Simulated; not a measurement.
Relaxing molybdenum (beta-Sn type)

Computed with DFT, r2SCAN, plane waves (500 eV) with PAW, scalar-relativistic. (PAW data from PBE, frozen cores regenerated.)

k-point mesh 13×13×9, Fermi-Dirac smearing 0.1 eV, no spin polarisation. Cell and atoms relax.

Starting structure:

```
Mo
1.0
    -2.46557    2.46557    1.34620
     2.46557   -2.46557    1.34620
     2.46557    2.46557   -1.34620
Mo
2
Direct
  0.00000 0.00000 0.00000
  0.75000 0.25000 0.50000
```

**Question.** What cell does the relaxation end in?

**Answer.** Fddd with a = 2.640 Å, b = 5.432 Å, c = 8.876 Å; 15.91 Å³ per atom against 16.37 at the start (-2.8 %).

The cell has left the beta-Sn structure type; it ends in Fddd.

**Question.** How much energy does the relaxation gain?

**Answer.** 645.1 meV per atom.

The k-point mesh keeps fewer symmetry operations than the starting structure has, so the cell can leave it.

The r2SCAN relaxation behind this (2 atoms in its input) took 9.4 min on one thread of Intel Xeon Platinum 8259CL (Skylake/Cascade Lake). The host was shared, so the time is rough. The program was a development build.
